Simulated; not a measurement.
Two free-standing sheets computed with an electronic-structure code: Hf2CO2 (MXene monolayer, relaxed with r2SCAN, a = 3.259 Å); TiS2 (1T monolayer, relaxed with r2SCAN, a = 3.425 Å). These are one-electron levels of isolated sheets against the vacuum level; interface dipoles and quasiparticle corrections are left out. No spin polarisation and no zero-point or thermal terms; whether a cell exists isn't addressed.

| level | Hf2CO2 valence top (eV) | Hf2CO2 conduction bottom (eV) | TiS2 valence top (eV) | TiS2 conduction bottom (eV) |
| --- | --- | --- | --- | --- |
| r2SCAN | -5.43 | -4.15 | -6.12 | -5.77 |
| HSE06 | -5.75 | -4.00 | -6.35 | -5.51 |
| PBE0 | -6.09 | -3.67 | -6.67 | -5.17 |

(1) Work out the band offsets of the pair with HSE06.

(2) Which type of alignment is that, and where do carriers collect?

(3) What is the lattice mismatch?

(4) Do the edges of Hf2CO2 straddle the water redox levels at pH 0, −4.44 and −5.67 eV?

## Answers

(1) Valence offset: -5.75 − (-6.35) = 0.60 eV, with Hf2CO2 on top. Conduction offset: |-4.00 − (-5.51)| = 1.51 eV, with TiS2 lower.

(2) Type II: holes collect in Hf2CO2 and electrons in TiS2, across an interlayer gap of -5.51 − (-5.75) = 0.24 eV. The levels disagree: r2SCAN type III, HSE06 type II, PBE0 type II.

(3) (3.425 − 3.259)/3.259 = +5.1 %, so a stack forms a moiré pattern or strains both layers.

(4) The conduction bottom, -4.00 eV, lies 0.44 eV above H⁺/H₂, and the valence top, -5.75 eV, 0.08 eV below O₂/H₂O: too close to call, since an edge lies within 0.15 eV of a redox level.

No spin-orbit coupling is included; it can move band edges with weight on the heavy atoms by tenths of an eV.

The meshes of the hybrids are coarse, so their gaps aren't converged to the digits shown.

For some runs the program warns that the potential is rough where the density is thin, which bears on empty states near the vacuum.

Timing: 12 timed runs behind this (inputs of 3 to 5 atoms) took 3.7 to 44 s of wall time each (median 14 s), on 2 threads of AMD EPYC 7R13 (Zen 3), plus one NVIDIA H100 GPU for 8 of the runs. For example: PBE band structure (2 runs), 3.7 to 9.8 s each on 2 threads; r2SCAN single point (2 runs), 8 to 15 s each on 2 threads; PBE relaxation (2 runs), 13 to 15 s each on one NVIDIA H100 GPU, with 2 threads; HSE06 single point (2 runs), 27 to 44 s each on one NVIDIA H100 GPU, with 2 threads. This isn't a like-for-like benchmark. The hosts were shared, so the times are rough. The program was a development build.
